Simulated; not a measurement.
Cu Kα1 powder pattern (kinematic, no thermal factors).
```csv
2θ (°),relative intensity
21.73,1
25.15,100
29.10,4
29.18,2
36.64,1
41.62,24
41.68,47
49.25,31
49.35,14
51.63,2
60.32,8
60.50,3
66.40,6
66.49,11
75.99,15
76.11,7
81.49,7
81.57,3
81.73,3
```

The pattern is computed from a structure relaxed with DFT PBE, scalar-relativistic, plane waves, PAW. No spin polarisation. Its elements are Cd, S, Se.

**Question.** Give the structure.

**Answer.** Cd$_{4}$Se$_{3}$S.
Space group P-4m2 (No. 115). a = 4.337 Å, b = 4.337 Å, c = 12.233 Å, α = 90.00°, β = 90.00°, γ = 90.00°
| atom | site | symmetry | x | y | z |
| --- | --- | --- | --- | --- | --- |
| Cd | 2g | 2mm. | 0.5000 | 0.0000 | 0.8844 |
| Cd | 2g | 2mm. | 0.5000 | 0.0000 | 0.3717 |
| Se | 2f | 2mm. | 0.5000 | 0.5000 | 0.2436 |
| Se | 1d | -4m2 | 0.0000 | 0.0000 | 0.5000 |
| S | 1a | -4m2 | 0.0000 | 0.0000 | 0.0000 |

A pattern alone doesn't exclude other cells with like lines; this is the one computed.

It was reached by relaxing an invented guess, and it needn't be the stable form of this composition.

Wall time of the runs with 8 atoms in the input, where recorded: PBE cell relaxation, 9.4 min; PBE single point, 11 min. They ran on one thread of AMD EPYC (Zen 3). This isn't a like-for-like benchmark. The hosts were shared, and the program was a development build.
